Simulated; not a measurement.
**RaBr2 (cotunnite): equation of state and elastic constants**

One table from this session's results is given with a row withheld; the runs are named, their logs left out.

Computed with an electronic-structure code (DFT PBE, scalar-relativistic, plane waves, PAW, unless a step's input says otherwise).

### The structure to begin with

The structure is orthorhombic, space group Pnma (No. 62). Conventional cell: a = 8.553 Å, b = 5.203 Å, c = 10.306 Å, α = 90.00°, β = 90.00°, γ = 90.00°. Ra (site symmetry m) has 7 Br at 3.37 to 3.51 Å as nearest neighbours. Around Br (site symmetry m) lie 4 Ra at 3.37 to 3.41 Å. Around Br (site symmetry m) lie 3 Ra at 3.44 to 3.51 Å.

Structure file:

```cif
data_structure
_symmetry_space_group_name_H-M 'P 1'
_symmetry_Int_Tables_number 1
_cell_length_a 8.5532
_cell_length_b 5.2025
_cell_length_c 10.3061
_cell_angle_alpha 90.000
_cell_angle_beta 90.000
_cell_angle_gamma 90.000
_cell_volume 458.61
loop_
_atom_site_label
_atom_site_type_symbol
_atom_site_fract_x
_atom_site_fract_y
_atom_site_fract_z
_atom_site_occupancy
Ra1 Ra 0.74548 0.25000 0.61036 1
Ra2 Ra 0.24548 0.25000 0.88964 1
Ra3 Ra 0.25452 0.75000 0.38964 1
Ra4 Ra 0.75452 0.75000 0.11036 1
Br1 Br 0.64186 0.25000 0.92548 1
Br2 Br 0.14186 0.25000 0.57452 1
Br3 Br 0.35814 0.75000 0.07452 1
Br4 Br 0.85814 0.75000 0.42548 1
Br5 Br 0.52100 0.25000 0.33391 1
Br6 Br 0.02100 0.25000 0.16609 1
Br7 Br 0.47900 0.75000 0.66609 1
Br8 Br 0.97900 0.75000 0.83391 1
```

An earlier run at PBE left this cell at 38.217 Å³/atom and -0.13 GPa (4×4×2 mesh).

Volume factors to run: 0.980, 1.020, 0.960, 1.040, 1.070, 1.100, 0.945.

Set-up of the first run:

Contents of input.yaml:

```yaml
crystal:
  lattice:
    - [8.495836003, 0.0, 0.0]
    - [0.0, 5.1676222549, 0.0]
    - [0.0, 0.0, 10.2369432111]
  atoms:
    - { symbol: Ra, position: [0.7454819476, 0.25, 0.6103638204] }
    - { symbol: Ra, position: [0.2454819476, 0.25, 0.8896361796] }
    - { symbol: Ra, position: [0.2545180524, 0.75, 0.3896361796] }
    - { symbol: Ra, position: [0.7545180524, 0.75, 0.1103638204] }
    - { symbol: Br, position: [0.6418587464, 0.25, 0.9254811332] }
    - { symbol: Br, position: [0.1418587464, 0.25, 0.5745188668] }
    - { symbol: Br, position: [0.3581412536, 0.75, 0.0745188668] }
    - { symbol: Br, position: [0.8581412536, 0.75, 0.4254811332] }
    - { symbol: Br, position: [0.521002018, 0.25, 0.3339116757] }
    - { symbol: Br, position: [0.021002018, 0.25, 0.1660883243] }
    - { symbol: Br, position: [0.478997982, 0.75, 0.6660883243] }
    - { symbol: Br, position: [0.978997982, 0.75, 0.8339116757] }
basis:
  ecutwfc: 600
  ecutrho_ratio: 5
kpoints:
  mp_grid: { grid: [4, 4, 2] }
hamiltonian:
  xc: pbe
scf:
  occupations: { method: gaussian, width: 0.05 }
output:
  forces: true
  stress: true
  eigenvalues: true
relax:
  f_tol: 0.01
  max_steps: 40
  cell: { stress_tol: 0.1, fix: [volume] }
```

Steps of the session up to this table: Volume × 0.980; At 1.020 of the relaxed volume; Scaling the volume by 0.960; At 1.040 of the relaxed volume; Volume × 1.070; Scaling the volume by 1.100; Scaling the volume by 0.945.

One table of the session follows, with a row left open; its other results are not shown here.

It belongs to the step «Energy and pressure against volume». 

```
volume (Å³/atom)  energy (meV/atom)  pressure (GPa)  gap (eV)
          36.115               5.86            1.14      4.19
          36.689               2.53            0.73      4.16
          37.453               0.21            0.25      4.13
          38.217               0.00           -0.13      4.08
          38.982               1.47           -0.47      4.04
          39.746               4.35           -0.73      4.00
          40.892                  ?               ?         ?
          42.039              18.77           -1.23      3.89
```

Q: Estimate the row for volume (Å³/atom) = 40.892 from the others.

Worked estimate for «energy (meV/atom)». A straight line through the neighbours (39.746, 4.35) and (42.039, 18.77) gives 4.35 + (18.77 − 4.35) × (40.892 − 39.746) / (42.039 − 39.746) = 11.56; a parabola fitted to 3 rows on both sides gives 10.47.

**Answer.** energy (meV/atom): 10.72; pressure (GPa): -1.03; gap (eV): 3.94. In «energy (meV/atom)» the line misses by +0.84 and the parabola by -0.25.

Wall-clock times with 12 atoms in the input, where recorded: PBE fixed-volume relaxation (7 runs), 87 s to 2.6 min each; PBE single point, 2 min; PBE elastic-constant run, 21 min. They ran on 8 threads (processor not recorded). This isn't a like-for-like benchmark. The program was a development build.
